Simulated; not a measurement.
# Sr8I3N4: the cost of one run

Computed with an electronic-structure code (DFT PBE+D3(BJ), scalar-relativistic, plane waves, PAW, unless a step's input says otherwise).

1 further run of the same task is left out (set aside as unsound or not needed).

### 1 The structure to begin with

It takes space group C2/m (No. 12, monoclinic). Conventional cell: a = 13.767 Å, b = 7.948 Å, c = 8.032 Å, α = 90.00°, β = 106.60°, γ = 90.00°. Sr (site symmetry 1) has 3 N at 2.64 Å and 2 I at 3.42 Å as nearest neighbours. Around Sr (site symmetry m) lie 3 N at 2.64 Å and 3 I at 3.42 Å. Sr (site symmetry m) has 3 N at 2.64 Å and 2 I at 3.42 Å as nearest neighbours. I (site symmetry -1) is surrounded by 6 Sr at 3.42 Å. Around I (site symmetry 2/m) lie 6 Sr at 3.42 Å. Around N (site symmetry 2) lie 6 Sr at 2.64 Å. Around N (site symmetry m) lie 6 Sr at 2.64 Å.

Coordinates:

```cif
data_structure
_symmetry_space_group_name_H-M 'P 1'
_symmetry_Int_Tables_number 1
_cell_length_a 7.9485
_cell_length_b 7.9485
_cell_length_c 8.0324
_cell_angle_alpha 75.677
_cell_angle_beta 75.677
_cell_angle_gamma 60.000
_cell_volume 421.17
loop_
_atom_site_label
_atom_site_type_symbol
_atom_site_fract_x
_atom_site_fract_y
_atom_site_fract_z
_atom_site_occupancy
Sr1 Sr 0.61182 0.61182 0.32911 1
Sr2 Sr 0.61182 0.11182 0.32911 1
Sr3 Sr 0.11182 0.61182 0.32911 1
Sr4 Sr 0.11182 0.11182 0.32911 1
Sr5 Sr 0.88818 0.88818 0.67089 1
Sr6 Sr 0.88818 0.38818 0.67089 1
Sr7 Sr 0.38818 0.88818 0.67089 1
Sr8 Sr 0.38818 0.38818 0.67089 1
I1 I 0.00000 0.00000 0.00000 1
I2 I 0.50000 0.50000 0.00000 1
I3 I 0.50000 0.00000 0.00000 1
N1 N 0.75000 0.75000 0.50000 1
N2 N 0.75000 0.25000 0.50000 1
N3 N 0.25000 0.75000 0.50000 1
N4 N 0.25000 0.25000 0.50000 1
```

It is built from the cell relaxed beforehand with the same method (26.32 Å³/atom).

### 2 The vacancy and the jump

The supercell lacks one I atom, at fractional position (0.000, 0.500, 0.000), and holds 15 atoms. Atom 9 (I), 3.97 Å away, is to jump into the empty site. The cell is fixed.

### 3 Relaxing around the vacancy

input.yaml reads:

```yaml
crystal:
  lattice:
    - [-3.9742350782, -6.8835770767, 0.0]
    - [-7.9484701565, 0.0, 0.0]
    - [-1.9871175391, -1.1472628461, -7.697662096]
  atoms:
    - { symbol: Sr, position: [0.6118152521, 0.6118152521, 0.3291084873] }
    - { symbol: Sr, position: [0.6118152521, 0.1118152521, 0.3291084873] }
    - { symbol: Sr, position: [0.1118152521, 0.6118152521, 0.3291084873] }
    - { symbol: Sr, position: [0.1118152521, 0.1118152521, 0.3291084873] }
    - { symbol: Sr, position: [0.8881847479, 0.8881847479, 0.6708915127] }
    - { symbol: Sr, position: [0.8881847479, 0.3881847479, 0.6708915127] }
    - { symbol: Sr, position: [0.3881847479, 0.8881847479, 0.6708915127] }
    - { symbol: Sr, position: [0.3881847479, 0.3881847479, 0.6708915127] }
    - { symbol: I, position: [0.0, 0.0, 0.0] }
    - { symbol: I, position: [0.5, 0.5, 0.0] }
    - { symbol: I, position: [0.5, 0.0, 0.0] }
    - { symbol: "N", position: [0.75, 0.75, 0.5] }
    - { symbol: "N", position: [0.75, 0.25, 0.5] }
    - { symbol: "N", position: [0.25, 0.75, 0.5] }
    - { symbol: "N", position: [0.25, 0.25, 0.5] }
basis:
  ecutwfc: 420
kpoints:
  mp_grid: { grid: [4, 4, 4] }
hamiltonian:
  xc: pbe
  dispersion: d3bj
scf:
  occupations: { method: gaussian, width: 0.05 }
output:
  forces: true
  stress: true
  eigenvalues: true
  write_density: true
  write_potential: true
  elf: true
  volumetric_format: npy
relax:
  adjacent_minimum: "off"
  f_tol: 0.02
  max_steps: 50
```

Started as:

```
dft run input.yaml --threads 4 --pin off --max-ram 9216MiB --backend cpu --events-out ev --progress --plain --runs-dir out
```

What time and memory should one allow on 4 threads of an x86-64 CPU, shared host?

About 68 s, with a peak of 1.7 GiB.
